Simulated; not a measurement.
## Bi started on an O site in wurtzite ZnO, 96 atoms, charge +1

All numbers come from an electronic-structure code (PAW, plane waves, no spin–orbit coupling) at the single k point (¼, ¼, ¼) without its symmetry partners. The atoms were relaxed with PBEsol in a fixed cell; other functionals are single points on those atoms unless said otherwise. The valence top and gap of the host come from its small cell on a dense mesh, with the band extrema sought between the mesh points, lined up by the mean potential, PBEsol gap 0.70 eV, HSE06 gap 2.53 eV. The charge correction uses an assumed dielectric constant of 8.3.

Cell: a = 9.690 Å, b = 11.189 Å, c = 10.429 Å, α = 90.00°, β = 90.00°, γ = 90.00°.

Nearest atoms after relaxation, from the placed atom (for vacancies from the middle of the vacant sites): Zn at 2.57 Å, Zn at 2.62 Å, Zn at 2.62 Å, Zn at 2.62 Å, O at 3.13 Å, O at 3.18 Å, O at 3.18 Å, O at 3.20 Å.

Chemical potentials μ are those of reference phases of the elements at zero temperature by the same functional (the usual solids, diamond for C, grey Sn, and the molecules H2, N2, O2, F2, Cl2, Br2 and S8).

| functional | E(defect) − E(host) − Σ nμ + q·E_VBM (eV) | monopole (eV) | alignment (eV) | formation energy at E_F = VBM (eV) | moment (μB) | wall time, shared host |
| --- | --- | --- | --- | --- | --- | --- |
| PBEsol | 5.75 | 0.24 | 0.11 | 6.10 | 2.0 | 11 s on NVIDIA GB200 (relaxation) |
| HSE06 | 5.57 | 0.24 | 0.12 | 5.93 | 2.0 | 77 s on NVIDIA GB200 |

HSE06 one-electron levels near the gap (the ten most localised at most), from the host's valence top, not corrected for the charge's images:

```tsv
level (eV)	spin	filling	atoms sharing it	element of the atom with most weight
-0.26	up	1.00	59.0	spread
-0.25	down	1.00	58.9	spread
-0.22	up	1.00	57.6	spread
-0.20	down	1.00	57.9	spread
0.03	up	1.00	63.0	spread
0.10	up	1.00	61.0	spread
1.26	up	1.00	5.5	Bi
1.31	up	1.00	5.5	Bi
1.43	up	1.00	6.1	Bi
1.79	down	1.00	6.3	Bi
```

The charge may sit partly in a band of the host, at the cell's one k point and not at the band edge; then the formation energy is too high and the charge correction doesn't apply as it stands.

PBEsol tends to spread a hole over several anions where a hybrid would trap it on one, and single points on PBEsol atoms lack that distortion.

All elements are taken at their own reference at once; growth conditions shift these energies, within the limits that competing phases set.

One k point and a cell of this size can leave errors of several tenths of an eV in such numbers.
